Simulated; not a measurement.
Elements on the sites of an ideal zinc blende lattice, at a guessed lattice constant:

```xyz
16
Lattice="-4.8613 4.8613 0.0000 -4.8613 0.0000 4.8613 0.0000 4.8613 4.8613" Properties=species:S:1:pos:R:3 pbc="T T T"
B     0.0000    0.0000    0.0000
B    -4.8613    2.4306    2.4306
B    -2.4306    2.4306    4.8613
B    -4.8613    4.8613    4.8613
N    -6.0766    3.6460    6.0766
N    -8.5073    8.5073    8.5073
N    -3.6460    3.6460    3.6460
N    -3.6460    6.0766    6.0766
Ga   -2.4306    0.0000    2.4306
Ga    0.0000    2.4306    2.4306
Ga   -2.4306    4.8613    2.4306
In   -2.4306    2.4306    0.0000
Sb   -8.5073    6.0766    6.0766
Sb   -6.0766    6.0766    3.6460
Sb   -6.0766    6.0766    8.5073
Sb   -6.0766    8.5073    6.0766
```

Cell and atoms were relaxed without symmetry on coarser meshes and computed once more. Theory: DFT r2SCAN, scalar-relativistic, plane waves, PAW.

Cutoff 500 eV; k points 5×6×5 on the computed 16-atom cell (Γ-centred); Gaussian smearing, width 0.10 eV; no spin polarisation.

The relaxation ran on 3×3×3 k points with a smearing of 0.1 eV, from sites shaken by 0.02 Å.

**Question.** What does the relaxation give?

**Answer.** A volume of 17.24 Å³/atom and no gap on the mesh. It lies 0.06 eV/atom above the elements' standard states (static lattices, no corrections for gases). The atoms leave their sites by 0.64 Å (root mean square) and 0.99 Å at most, and the cell stretches by up to 6.5 % at fixed volume, so the lattice hasn't survived.

```
B N Ga In Sb
1.0
    -5.19405    5.19164    0.28393
    -5.53208   -0.05411    5.40312
    -0.29096    5.18460    5.05805
B N Ga In Sb
4 4 3 1 4
Cartesian
  -10.7022 10.1531 10.2977
  -4.9159 2.2453 2.8388
  -3.2697 2.5665 4.8071
  -5.6429 5.5251 6.2700
  -6.0868 4.2400 6.3861
  -9.7495 9.4085 9.4663
  -4.1754 3.0381 3.7723
  -4.7764 6.3463 7.0839
  -3.3792 5.2549 7.8855
  -5.5398 3.1159 7.8549
  -3.1702 4.2969 2.6628
  -7.9559 3.1450 5.8006
  -9.4797 6.4847 6.6857
  -6.4925 6.6708 4.3721
  -7.2530 6.2338 9.1671
  -6.8717 8.9912 6.4411
```

The final mesh leaves forces up to 0.26 eV/Å and stresses up to 0.6 GPa: the relaxation ran on a coarser mesh, so the cell's shape, its bonds and its energy belong partly to that mesh.

Spin-orbit coupling is left out, which matters for the bands of heavy elements.

Cost: 2 runs of about 27 core-minutes in all (earlier runs that led there not counted), on Intel Xeon 6975P-C (Granite Rapids) (shared hosts).